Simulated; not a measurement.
**MgF2: from a trial structure to a relaxed crystal**

Level of theory: DFT PBE, scalar-relativistic, plane waves, PAW.

The start puts MgF2 on the MoSi2 (C11b) structure type (I4/mmm, No. 139), with Mg in place of Mo, F in place of Si, at a guessed volume.

The final relaxation ran on this input, with the default PAW datasets:

```yaml
crystal:
  lattice:
    - [-1.3374019553, 1.3374019553, 5.0033428172]
    - [1.3374019553, -1.3374019553, 5.0033428172]
    - [1.3374019553, 1.3374019553, -5.0033428172]
  atoms:
    - { symbol: Mg, position: [0.0, 0.0, 0.0] }
    - { symbol: F, position: [0.611057589, 0.611057589, 0.0] }
    - { symbol: F, position: [0.388942411, 0.388942411, 0.0] }
basis:
  ecutwfc: 420
kpoints:
  mp_grid: { grid: [12, 12, 12] }
hamiltonian:
  xc: pbe
scf:
  occupations: { method: gaussian, width: 0.02 }
output:
  forces: true
  stress: true
  eigenvalues: true
relax:
  adjacent_minimum: "off"
  f_tol: 0.01
  max_steps: 80
  cell: { stress_tol: 0.05 }
```

Launched as:

```bash
dft run input.yaml --threads 1 --pin off --max-ram 2560MiB --backend cpu --events-out ev --progress --plain --runs-dir out
```

Time: 65 s on 1 thread of Arm Neoverse V1, with other jobs on the host, peak memory 0.36 GiB.

The program printed at the end:

```
SCF converged after 5 iterations
Free energy (F): -3543.743803 eV
Harris-Foulkes:  -3543.743803 eV  (|F-HF|=2.86e-11)
Internal energy: -3543.743803 eV  (E = F + TS)
E sigma→0 (E₀):  -3543.743803 eV
Fermi energy:    4.437509 eV
--- Per-component energies (eV) ---
  E_band       = -449.237893
  E_kinetic    = 491.904055
  E_local      = -3135.112521  (includes V_loc(G=0)·N_el)
  E_nonlocal   = 241.509215
  E_hartree    = 1178.562461
  E_xc         = -190.061602
  E_vxc        = -243.888526  (∫ρ·V_xc dr)
  E_paw        = -693.735304  (= ΣΔE_a)
  E_vpaw       = -160.778980  (= ΣTr[D̂ρ^β])
  E_aug_tail   = 0.004075  (compensation charges beyond the density's cutoff)
  E_ewald      = -1436.814183
  E_smearing   =  0.000000  (= −TS)
  E_closure    =  0.000000  (closes the sum)
  Σ components = -3543.743803   (vs F -3543.743803, Δ=0.00e0)
--- Forces (eV/Å), atoms counted from 1 ---
  atom   1  Mg     0.00000000     0.00000000     0.00000000
  atom   2  F      0.00000000     0.00000000    -0.00031651
  atom   3  F      0.00000000     0.00000000     0.00031651
  max |Σ_I F_I| component: 1.08e-19 eV/Å
--- Stress (GPa, compression-positive) ---
       -0.009082       0.000000       0.000000
        0.000000      -0.009082       0.000000
        0.000000       0.000000       0.048941
  P = ⅓ Tr σ = 0.0103 GPa (0.103 kbar)
--- Relaxed structure (8 steps of the walk, 8 accepted, 4 SCFs on fresh bases) ---
  F+E_penalty+E_count = -3543.74380327 eV   max|allowed force component| = 3.165e-4 eV/Å   (the final SCF, on the basis selected at the relaxed cell)
  cell:  # Å, volume = 36.9014 Å³
    - [-1.337128, 1.337128, 5.159853]
    - [1.337128, -1.337128, 5.159853]
    - [1.337128, 1.337128, -5.159853]
  atoms:
    - { symbol: Mg, position: [0.000000, 0.000000, 0.000000] }
    - { symbol: F, position: [0.607713, 0.607713, 0.000000] }
    - { symbol: F, position: [0.392287, 0.392287, 0.000000] }
```

Total energies depend on the potentials used, so only differences within one code and one set of settings carry meaning.

The result has space group I4/mmm (No. 139). Mg has 8 F at 2.19 Å and 4 Mg at 2.67 Å; F is coordinated by 4 Mg at 2.19 Å, 1 F at 2.22 Å and 4 F at 2.67 Å.

Against the elements it lies at -2.918 eV/atom. Formation energies are uncorrected and refer to the elements' standard structures at the same level (F₂ as a molecule).

Weakly bound directions are ill-defined at this level, which has no dispersion term.

Symmetry constrained the relaxation, so the result can be a saddle point.